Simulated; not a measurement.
Consider the formal exchange of groups at the Se–C bond: `[CH3][Zn][Se]C(F)(F)F` + `CCC` → `[CH3][Zn][Se]C(C)C` + `FC(F)F`.

Calculated with an electronic-structure code (gas phase, PBE0-D4/def2-TZVP geometries, no zero-point term in ΔE). CCSD(T)/CBS is the MP2 limit (def2-TZVPP, def2-QZVPP) plus CCSD(T) − MP2 in def2-TZVPP, frozen cores. This one scheme is used for every species. Functionals use def2-TZVPP. For Se outer-core shells are correlated without core-valence functions, which leaves a few kJ/mol of doubt a bond. Scalar relativity is left out up to krypton. Each species was taken in one conformer, which may not be the lowest.

```
        level  ΔE (kJ/mol)
          PBE         -2.4
HF/def2-QZVPP         -9.5
```

Task: What does CCSD(T)/CBS give? (Estimate.)

Result: the program gave: -17.8 kJ/mol. The listed levels differ from it by 15.4, 8.3 kJ/mol.

Largest T1 diagnostic among the species: 0.013.

From r2SCAN to r2SCAN0 (25 % exact exchange), in def2-TZVPP and without D4, ΔE moves by −3.8 kJ/mol. Leaving LDA and LC-ωPBE aside and taking each functional with its dispersion term where it has one, the values, not all of them listed here, spread over 11.8 kJ/mol, from PBE-QIDH to B97M-V. LDA lies −3.1 kJ/mol from PBE without D4.

CCSD(T)/CBS has its own doubt, a few kJ/mol and more with outer-core shells, so smaller differences from it don't rank the levels.

Wall times of runs on species here: PBE0-D4/def2-TZVP vibrational analysis (3 runs), 11 s to 3.2 min each. They ran on 2 to 4 threads of Arm Neoverse V2 (where recorded), plus one NVIDIA H100 GPU for one of the runs. Some shared hosts and GPUs; development build.
